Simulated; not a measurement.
# All-electron card of LuP

```
Lu P
1.0
     0.00000    2.76247    2.76247
     2.76247    0.00000    2.76247
     2.76247    2.76247    0.00000
Lu P
1 1
Direct
  0.00000 0.00000 0.00000
  0.50000 0.50000 0.50000
```

Atoms are numbered in the order listed.

The conventional cell has a = 5.525 Å, b = 5.525 Å, c = 5.525 Å, α = 90.00°, β = 90.00°, γ = 90.00°. Lu (atom 1) has 6 P at 2.76 Å as nearest neighbours. Around P (atom 2) lie 6 Lu at 2.76 Å.

The structure comes from a relaxation in the same program, started in the rocksalt type, and has space group Fm-3m. Whether it is a known phase or the ground state wasn't checked.

No spin–orbit coupling, which matters for the heavy atoms here.

Methods: DFT, PBE, all-electron LAPW, scalar-relativistic; DFT, PBE, PAW with the program's default frozen-core files, scalar-relativistic.

For LAPW: a Γ-centred 12×12×12 k mesh, Fermi–Dirac smearing of 0.05 eV, basis error target 0.25 meV/atom, no spin polarisation. PAW takes a cutoff of 420 eV at this cell. The runs share mesh, smearing and spin set-up. Values come from LAPW unless marked.

```
Volume per atom       : 21.08 Å³
Pressure at this cell : 0.00 GPa
```

Task: Predict this quantity. Löwdin charges (with 0.04 e of the cell spilling out of the atomic basis, so their sizes and signs hang on that basis).

Result: Lu1 0.42, P2 -0.38 e.

Task: Predict this quantity. Band gap.

Result: none: bands cross the Fermi level, a metal.

Task: Bader charges (from the PAW run): what does the calculation give?

Result: Lu1 +1.72, P2 -1.72 e.

Task: Give the computed value. Density of states at the Fermi level (0.2 eV bin).

Result: 0.19 states/eV per cell.

Run times: of two timed runs behind this (inputs of 2 atoms), the shorter took 13 s of wall time and the longer 17 s, on one thread of AMD EPYC 9R14 (Zen 4). Launch command: `dft run input.yaml --threads 1 --pin off --max-ram 2048MiB --backend cpu --events-out ev --progress --plain --runs-dir out`. The hosts were shared with other jobs. The program was a development build.
